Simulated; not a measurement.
Space group I-42d (No. 122). a = 5.980 Å, b = 5.980 Å, c = 11.820 Å, α = 90.00°, β = 90.00°, γ = 90.00°
```json
{"atom": "Zn", "site": "4a", "symmetry": "-4..", "x": "0.0000", "y": "0.0000", "z": "0.0000"}
{"atom": "Cd", "site": "4b", "symmetry": "-4..", "x": "0.5000", "y": "0.0000", "z": "0.2500"}
{"atom": "Se", "site": "8d", "symmetry": ".2.", "x": "0.2500", "y": "0.2768", "z": "0.3750"}
```

Equation of state of this ZnCdSe2 structure (not necessarily the ground state), with shape and atoms relaxed at each volume where symmetry leaves them free. The calculation used an electronic-structure code, DFT PBE, scalar-relativistic, plane waves, PAW.

Settings: cutoff 420 eV, Γ-centred mesh 6×6×6 on the computed 8-atom cell, Gaussian smearing of 0.02 eV; no spin polarisation.

```csv
V (Å³/atom),E − E(largest V) (meV/atom),P (GPa),gap on mesh (eV)
23.252,42.54,8.69,1.11
24.044,6.53,5.95,1.02
24.837,-17.01,3.64,0.93
25.630,-30.04,1.69,0.84
26.422,-34.19,0.04,0.75
27.215,-30.83,-1.36,0.67
28.008,-21.13,-2.53,0.59
29.065,0.00,-3.82,0.49
```

Fit a third-order Birch–Murnaghan equation, E = E0 + (9V0B0/16)·[(x − 1)³B0' + (x − 1)²(6 − 4x)] with x = (V0/V)^(2/3), to E(V).

V0 = 26.44 Å³/atom, B0 = 50 GPa, B0' = 4.6.

The cell was found from a proposed guess, not taken from experiment.

Time and hardware: of two of the runs behind this (PBE cell relaxation; inputs of 8 atoms), the shorter took 39 s of wall time and the longer 2.2 min, on one thread of Arm Neoverse V2. Launch command: `dft run input.yaml --threads 1 --pin off --max-ram 2560MiB --backend cpu --events-out ev --progress --plain --runs-dir out`. The hosts were shared, so the times are rough. The program was a development build.
